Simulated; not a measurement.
## Two states of NiF2

```yaml
crystal:
  lattice:
    - [4.65145, 0.00000, 0.00000]
    - [0.00000, 4.65145, 0.00000]
    - [0.00000, 0.00000, 3.05764]
  atoms:
    - { symbol: Ni, position: [0.00000, 0.00000, 0.00000] }
    - { symbol: Ni, position: [0.50000, 0.50000, 0.50000] }
    - { symbol: F, position: [0.30400, 0.30400, 0.00000] }
    - { symbol: F, position: [0.69600, 0.69600, 0.00000] }
    - { symbol: F, position: [0.80400, 0.19600, 0.50000] }
    - { symbol: F, position: [0.19600, 0.80400, 0.50000] }
```

Method: PBE, with U_eff = 2.85 eV on Ni d (all-electron-ortho-atomic projectors); PAW, plane waves to 420 eV, 4×4×6 (shifted by 0.5, 0.5, 0.5 steps) mesh, gaussian occupations (width 0.0506 eV), atoms fixed.

State A: Ni1 down, Ni2 up (collinear spin). State B: Ni1 up, Ni2 up (collinear spin).

**Question.** Which state is lower, and how do they differ?

**Answer.** State A is lower by 12.4 meV an atom at zero smearing.

| state | free energy (meV/atom) | largest moment in a small sphere (μB) | net moment (μB/cell) | gap on mesh (eV) | pressure (GPa) | largest force (eV/Å) |
| --- | --- | --- | --- | --- | --- | --- |
| A | 0.0 | 1.69 | 0.00 | 3.46 | 6.9 | 0.14 |
| B | 12.4 | 1.72 | 4.00 | 2.98 | 7.4 | 0.10 |

Origin: a known structure type with other elements, at an estimated volume, so it need not be a known compound. Caveats: the mesh misses a band edge that the path finds; gaps of Fe, Co and Ni magnets come out low on these datasets; an odd or shifted mesh can miss the band edges, so this level's true gap may be smaller.

Timing: of two timed runs behind this (inputs of 6 atoms), the shorter took 31 s of wall time and the longer 53 s, on one thread (processor not recorded). The program was a development build.
